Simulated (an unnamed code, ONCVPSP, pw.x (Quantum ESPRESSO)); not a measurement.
**What a changed setting does to a pw.x run (fcc Ru)**

Potential: optimised norm-conserving Vanderbilt (ONCV), ONCVPSP 4.0.1.1 (patched build), PBE; core [Ar] 3d10, reference 4s2 4p6 4d7 5s1; waves: 4s+5s: rc 1.52 bohr, ncon 4, nbas 9, qcut 9.4 1/bohr, 3 projectors, debl 3.6 Ha; 4p: rc 1.52 bohr, ncon 3, nbas 7, qcut 8.3 1/bohr, 1 projector; 4d: rc 1.94 bohr, ncon 3, nbas 8, qcut 6.2 1/bohr, 1 projector; local part: polynomial inside 1.06 bohr (lpopt 5, dvloc0 4 Ha); core correction: none.

The reference run (k-mesh 15³, cutoffs 80/320 Ry, Fermi–Dirac 0.01 Ry, mixing_beta 0.4, conv_thr 1e-9, no spin) gives -1.78 GPa at 13.814 Å³/atom, where all-electron LAPW gives 0.83 GPa. This run, with its own iteration cap, changes tot_charge to -2, a wrong or extreme entry chosen on purpose.

```
&control
  calculation='scf', prefix='x', pseudo_dir='./', outdir='./tmp', tstress=.true., disk_io='none'
/
&system
  ibrav=0, nat=1, ntyp=1, ecutwfc=80, ecutrho=320, nbnd=16,
  occupations='smearing', smearing='fd', degauss=0.01, tot_charge=-2
/
&electrons
  conv_thr=1e-09, mixing_beta=0.4, electron_maxstep=70
/
ATOMIC_SPECIES
Ru 1.0 Ru.UPF
CELL_PARAMETERS angstrom
  0.00000000 1.90442183 1.90442183
  1.90442183 0.00000000 1.90442183
  1.90442183 1.90442183 0.00000000
ATOMIC_POSITIONS crystal
Ru 0.0000 0.0000 0.0000
K_POINTS automatic
15 15 15 0 0 0
```

```bash
pw.x < Ru.scf.in > Ru.scf.out
```

Problem. How does the run end?

Solution. It converges in 7 iterations; the free energy moves by +49.37 eV/atom and the pressure by +691.34 GPa. The cell is charged against a uniform background, so energy and pressure depend on the zero of the potential and are not those of the crystal.

```
Message from routine setup:
     using ibrav=0 with symmetry is DISCOURAGED, use correct ibrav instead
     lattice parameter (alat)  =       5.0895  a.u.
     unit-cell volume          =      93.2215 (a.u.)^3
     number of electrons       =        18.00
     number of Kohn-Sham states=           16
     kinetic-energy cutoff     =      80.0000  Ry
     charge density cutoff     =     320.0000  Ry
     scf convergence threshold =      1.0E-09
     Exchange-correlation= PBE
     number of k points=   120  Fermi-Dirac smearing, width (Ry)=  0.0100
     iteration #  1     ecut=    80.00 Ry     beta= 0.40
     total energy              =    -185.15216070 Ry
     estimated scf accuracy    <       2.00117425 Ry
     iteration #  2     ecut=    80.00 Ry     beta= 0.40
     total energy              =    -185.44522912 Ry
     estimated scf accuracy    <       0.03343584 Ry
     iteration #  3     ecut=    80.00 Ry     beta= 0.40
     total energy              =    -185.45647701 Ry
     estimated scf accuracy    <       0.00046681 Ry
     iteration #  4     ecut=    80.00 Ry     beta= 0.40
     total energy              =    -185.45656148 Ry
     estimated scf accuracy    <       0.00006877 Ry
     iteration #  5     ecut=    80.00 Ry     beta= 0.40
     total energy              =    -185.45656400 Ry
     estimated scf accuracy    <       0.00000038 Ry
     iteration #  6     ecut=    80.00 Ry     beta= 0.40
     total energy              =    -185.45656411 Ry
     estimated scf accuracy    <       0.00000016 Ry
     iteration #  7     ecut=    80.00 Ry     beta= 0.40
     the Fermi energy is    26.1294 ev
!    total energy              =    -185.45656414 Ry
     estimated scf accuracy    <          8.5E-10 Ry
     smearing contrib. (-TS)   =      -0.00572804 Ry
     The total energy is F=E-TS. E is the sum of the following terms:
     one-electron contribution =     -30.04052847 Ry
     hartree contribution      =      30.27094184 Ry
     xc contribution           =     -22.61119100 Ry
     ewald contribution        =    -163.07005847 Ry
     convergence has been achieved in   7 iterations
          total   stress  (Ry/bohr**3)                   (kbar)     P=     6895.63
     Message from routine punch:
     Nothing written, as per user request (disk_io='none')
```

The run took about 23 s on one core of a shared host (Intel(R) Xeon(R) Platinum 8488C, 96 threads, 744 GiB, load 109).

The version of Quantum ESPRESSO was 7.5.
